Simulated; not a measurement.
# Relaxing CdO in the wurtzite type

First guess:

```yaml
crystal:
  lattice:
    - [3.42809, 0.00000, 0.00000]
    - [-1.71404, 2.96881, 0.00000]
    - [0.00000, 0.00000, 5.58779]
  atoms:
    - { symbol: Cd, position: [0.33333, 0.66667, 0.00000] }
    - { symbol: Cd, position: [0.66667, 0.33333, 0.50000] }
    - { symbol: O, position: [0.33333, 0.66667, 0.37600] }
    - { symbol: O, position: [0.66667, 0.33333, 0.87600] }
```

Computed with DFT, PBE, PAW with the program's default frozen-core files, scalar-relativistic.

Cell and atoms relax within the symmetry of the start on a 12×12×7 k mesh with 0.03 eV Fermi–Dirac smearing.

The start is built from a prototype, known or not as a phase of this compound; the cutoff is 420 eV.

(1) What is the pressure of the first guess?

(2) What does it relax to?

(3) How much energy does the relaxation release?

Answers

(1) 24.1 GPa.

(2) a = 3.669 Å, b = 3.669 Å, c = 5.799 Å, α = 90.00°, β = 90.00°, γ = 120.00° (conventional cell), 16.90 Å³ per atom:
```xyz
4
Lattice="3.6691 0.0000 0.0000 -1.8345 3.1775 0.0000 0.0000 0.0000 5.7989" Properties=species:S:1:pos:R:3 pbc="T T T"
Cd    0.0000    2.1183   -0.0286
Cd    1.8345    1.0592    2.8708
O     0.0000    2.1183    2.2090
O     1.8345    1.0592    5.1085
```

(3) 174 meV/atom.

Run time: the run behind this (4 atoms in its input) took 78 s of wall time on one thread of AMD EPYC 7R43 (Zen 3), with a peak memory of 0.47 GiB. The command was `dft run input.yaml --threads 1 --pin off --max-ram 4096MiB --backend cpu --events-out ev --progress --plain --runs-dir out`. The host was shared, and the program was a development build.
